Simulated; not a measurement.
Calculated gradients and hyperfine constants around a point defect for BAs with Co replacing B

Defect: Co replacing B, cell charge -1, 54 atoms; a supercell of BAs (zinc blende type, F-43m) built from a COD entry, with the ions relaxed around the defect (PBE).

```cif
data_CoB26As27
_symmetry_space_group_name_H-M 'F-43m'
_symmetry_Int_Tables_number 216
_cell_length_a 14.3310
_cell_length_b 14.3310
_cell_length_c 14.3310
_cell_angle_alpha 90.000
_cell_angle_beta 90.000
_cell_angle_gamma 90.000
loop_
_atom_site_label
_atom_site_type_symbol
_atom_site_symmetry_multiplicity
_atom_site_Wyckoff_symbol
_atom_site_fract_x
_atom_site_fract_y
_atom_site_fract_z
Co Co 4 a 0.0000 0.0000 0.0000
B2 B 48 h 0.1675 0.9993 0.1675
B5 B 16 e 0.3332 0.8332 0.1668
B9 B 16 e 0.6664 0.6664 0.3336
B15 B 24 f 0.5000 0.6668 0.5000
As28 As 16 e 0.0876 0.9124 0.0876
As29 As 24 g 0.2500 0.9169 0.2500
As33 As 48 h 0.5832 0.7505 0.4168
As41 As 16 e 0.4166 0.5834 0.4166
As54 As 4 c 0.7500 0.2500 0.7500
```

One atom of each set is listed; the run and its k-mesh use a cell of 54 atoms with edges of 10.13, 10.13, 10.13 Å.

Computed with an electronic-structure code: DFT, r2SCAN, plane waves and PAW, scalar-relativistic, collinear spin, 500 eV cutoff, Γ-centred 2×2×2 k-points, Fermi–Dirac smearing 0.01 eV, cell charge -1. Start moments as typed (μB): 3 on each Co, none on the rest.

V_zz is the principal component of the electric field gradient with the largest magnitude, η = (V_xx − V_yy)/V_zz and C_Q = eQV_zz/h.

Moments used: Q(59Co) = 420.0 mb; Q(75As) = 311.0 mb; Q(11B) = 40.59 mb.

A_iso = (2μ₀/3) g_e μB g_N μN ρ_s(0)/(2S h), the Fermi-contact part, from the all-electron spin density at the nucleus; none is given for heavy atoms that carry spin.

Question: What gradients do the nuclei at and around the defect feel?

Answer: The cell carries 3 unpaired electrons (S = 3/2).

| site | atoms alike | distance (Å) | V_zz (10²¹ V/m²) | η | C_Q (MHz) | m (μB) | A_iso (MHz) |
| --- | --- | --- | --- | --- | --- | --- | --- |
| Co | 1 | 0.00 | 0.00 | – | 0 | 1.68 | -22.9 (59Co) |
| As28 | 4 | 2.17 | -16.30 | 0.00 | -123 | 0.03 | 27.7 (75As) |
| B2 | 12 | 3.39 | -0.24 | 0.56 | -0.232 | 0.02 | 4.7 (11B) |
| As33 | 12 | 3.95 | 0.68 | 0.24 | 5.13 | 0.00 | -0.2 (75As) |
| B15 | 6 | 4.78 | -0.040 | 0.86 | -0.039 | 0.00 | 0.1 (11B) |
| As29 | 6 | 5.20 | 2.00 | 0.75 | 15.1 | 0.01 | 26.8 (75As) |
| B9 | 4 | 5.85 | 0.044 | 0.00 | 0.043 | 0.00 | 0.3 (11B) |
| As54 | 1 | 6.21 | 0.00 | – | 0 | 0.00 | 0.7 (75As) |

The nearest sites are listed, then the nearest (where missing) and the farthest of each element: 8 of 10 sites, with |V_zz| up to 0.17 on the others.

In the pure host every site is cubic and has no gradient, so all of these come from the defect and its images; values under about 0.05 can also be noise of the relaxation.

The impurity has 4 As at 2.17 Å.

The defect repeats with the cell of 54 atoms, so it feels its images. As29, B9 and As54 lie about as near to a second image as to the first, so V_zz and η there (zeros too) aren't those beside a lone defect. The relaxation keeps the site symmetry -43m of the start, so the impurity can't leave its site; a start off the site could end lower. The gap on the mesh is only 0.13 eV, so the electronic state itself may be unsound. A uniform background compensates the cell's charge. The program didn't check the stability of this electronic state in full, so a lower one may lie near. With a gap of 0.1 eV on this mesh, small gradients can still move by 0.1 × 10²¹ V/m² or more as the k-mesh gets denser. At these positions the forces reach 0.4 eV/Å with r2SCAN. Semilocal functionals spread defect spins too far and underestimate core polarisation. Measured constants also hold orbital terms, which on transition-metal ions can be as large as the contact part and opposite in sign. On Co A_iso is a small difference of large parts, and can be wrong severalfold and even in sign.

The run took 2.6 min of wall time (10 min of CPU time) and 6.5 GiB at its peak, on 4 threads of Arm Neoverse V1 (aarch64; 8 cores open to the job, memory cap 10.0 GiB, no GPU), a shared host with a load of 0.5 a core.
